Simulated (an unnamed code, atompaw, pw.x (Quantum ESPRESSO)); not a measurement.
Equation-of-state test of one PAW (atompaw) potential (S)

| Item | Value |
| --- | --- |
| Element | sulfur (S) |
| Generator | atompaw 4.2.0.5 |
| Type | PAW |
| Functional | PBE |
| Relativity | scalar-relativistic |
| Frozen core | [Ne] |
| Valence charge | 6 |
| Reference configuration | 3s2 3p4 |
| Partial waves | 3s (bound): rc 1.35 bohr; 3s channel at 1.25 Ry: rc 1.20 bohr; 3p (bound): rc 1.35 bohr; 3p channel at -0.15 Ry: rc 1.35 bohr; 3d channel at 0.05 Ry: rc 1.35 bohr |
| Local potential | bessel scheme, radius 0.95 bohr |
| Core correction | smooth core density matched at 0.75 bohr |
| Augmentation charge | sinc compensation charge, radius 1.00 bohr; PAW radius 1.35 bohr; waves and projectors: custom polynom vanderbiltortho |

Atomic tests: cutoffs needed: 30 Ry and 45 Ry (the cutoffs (Ry, on a coarse ladder) from which the occupation-weighted sum of valence levels, in a spherical-Bessel basis at the reference potential, stays within 10 and 1 mRy of its value at 400 Ry); ghost test: no extra level below or beside the all-electron valence levels (s, p, d, f tested) (spherical-Bessel basis up to 400 Ry, 20 bohr box); lowest eigenvalue of the overlap operator: 0.25 (s channel).

Crystal test: fcc S in pw.x 7.5, no spin, 14³ k-points, Fermi–Dirac smearing 0.01 Ry, cutoffs 55/550 Ry. The reference is all-electron LAPW (unnamed code) with the same functional, mesh and smearing; V0 and B0 come from Birch–Murnaghan fits to the pressures at five volumes. Errors are pseudo minus all-electron; Δ is the rms difference of the E(V) curves that follow from these fits, minima aligned, over ±6 % about the mean V0. Mesh and smearing are coarse, so the numbers serve the comparison and aren't converged zero-temperature values; the lattice is a test structure that the element need not adopt.

All-electron: a0 = 3.994 Å (V0 = 15.92 Å³/atom), B0 = 76.3 GPa.

Q: How far does the potential miss the all-electron equation of state?

A: mean pressure error (GPa): +0.10; a0 (Å): 3.995; a0 error (%): +0.05; B0 error (%): -1.0; Δ (meV/atom): 0.4. The logarithmic derivative shows an extra or strongly shifted pseudo pole above the reference energy (p near 0.46 Ry).

```tsv
V (Å³/atom)	P all-electron (GPa)	P pseudo (GPa)
15.144	4.26	4.34
15.542	1.94	2.04
15.941	-0.09	0.01
16.340	-1.87	-1.76
16.738	-3.42	-3.30
```

Q: At the middle volume, how do free energy and pressure move when the wave cutoff is lowered (ecutrho held at 550 Ry)?

A:

| cutoff (Ry) | shift of F (meV/atom) | shift of P (GPa) |
| --- | --- | --- |
| 25 | +199.2 | -6.93 |
| 33 | +34.5 | -1.22 |
| 44 | +7.9 | -0.10 |

The run at the middle volume (104 k-points, 6 iterations) took about 9.2 s on one core of a shared host (Intel(R) Xeon(R) Platinum 8488C, 192 threads, 744 GiB, load 39).
